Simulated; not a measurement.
This trial cell of TiMo was written down by chemical analogy (Cmme, No. 67). Its size is a guess.

```
Ti Mo
1.0
     1.56750   -2.21700    0.00000
     1.56750    2.21700    0.00000
     0.00000    0.00000    8.86800
Ti Mo
2 2
Direct
  0.75000 0.25000 0.87500
  0.25000 0.75000 0.12500
  0.25000 0.75000 0.62500
  0.75000 0.25000 0.37500
```

Level of theory: DFT PBE, scalar-relativistic, plane waves, PAW. Cutoff 420 eV, Gaussian smearing, Γ-centred meshes. Cell and atoms relax first on a coarse mesh, the cell is then made exact in the group found at 0.06 to 0.08 Å, and last on a converged mesh; the steps can't lower the symmetry of their start. No spin polarisation.

A guess keeps its type if space group and coordination stay and the shape of the cell changes little (axis ratios within about 15 %, angles within 6°); the volume may change.

Task: Does this structure survive the relaxation?

Result: It keeps its type. The symmetry stays Cmme (No. 67). The volume per atom grows by 6.1 %, from 15.4 to 16.4 Å³. The shortest distance goes from 2.72 Å (Ti–Mo, Mo–Mo and Ti–Ti) to 2.67 Å (Mo–Mo). Counting neighbours within 15 % of an atom's shortest distance, the start has Mo 8, Ti 8 and the end Mo 8, Ti 8.

Formation energies are uncorrected and refer to the elements' standard structures at the same level.

Task: At what energy does it end?

Result: −0.02 eV/atom. The formation energy is too near zero to say whether this cell lies below the elements.

The last run used a 14×14×4 mesh (in the run's order of axes) for its 4-atom cell and Gaussian smearing of 0.10 eV. For metals, differences of a few meV/atom aren't resolved. Symmetry constrained the relaxation, so the result can be a saddle point. Another cell of the same search, in Cmmm, lies 60 meV/atom lower, so this cell isn't the stable form at this level.

Wall-clock times, where recorded: PBE single point (4 atoms), 14 s; PBE cell relaxation (3 runs, 2 to 4 atoms), 34 s to 2.5 min each. They ran on one thread of Arm Neoverse V1. Launch command: `dft run input.yaml --threads 1 --pin off --max-ram 2560MiB --backend cpu --events-out ev --progress --plain --runs-dir out`. The times give a sense of scale, and aren't a controlled comparison. The hosts were shared, so the times are rough. The program was a development build.
